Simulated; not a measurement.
Ribbons are cut from the relaxed AlP monolayer (P3m1, bond 2.27 Å, gap on the mesh 2.32 eV); N counts dimer lines (armchair) or zigzag chains, and the edge energy is per length, the mean of both edges over the sheet. Caps count from half an H2 molecule.

Level of theory: DFT PBE, scalar-relativistic, plane waves, PAW.

Cutoff 420 eV, Gaussian smearing of 0.05 eV, energies at zero smearing, symmetry of each start kept, no spin polarisation.

Problem. Order these by edge energy, lowest first.
A. armchair, N = 8 with H caps
B. armchair, N = 5 with H caps
C. armchair, N = 7 with H caps

Solution. A (0.034 eV/Å), C (0.049 eV/Å), B (0.069 eV/Å).

| start | atoms | k mesh | edge energy (eV/Å) | period (Å) | gap on the mesh (eV) | highest filled level or Fermi level under vacuum (eV) |
| --- | --- | --- | --- | --- | --- | --- |
| armchair, N = 5 with H caps* | 14 | 1×1×5 | 0.069 | 5.597 | 2.73 | 6.16 |
| armchair, N = 7 with H caps* | 18 | 1×1×5 | 0.049 | 5.673 | 2.64 | 6.09 |
| armchair, N = 8 with H caps* | 20 | 1×1×5 | 0.034 | 5.926 | 2.70 | - |

A dash: not computed, or not clear enough to read.

* ends far from its start.

The gap is read on a mesh, which can miss the band edges, so it can be too wide.

Timing: 4 timed runs behind this (PBE cell relaxation; inputs of 2 to 20 atoms) took 2.6 s to 6.9 min of wall time each, on 4 threads of AMD EPYC 9R45 (Zen 5) or Arm Neoverse V2. Launch command: `dft run input.yaml --threads 4 --pin off --max-ram 11264MiB --backend cpu --events-out ev --progress --plain --runs-dir out`. The hosts were shared, and the program was a development build.
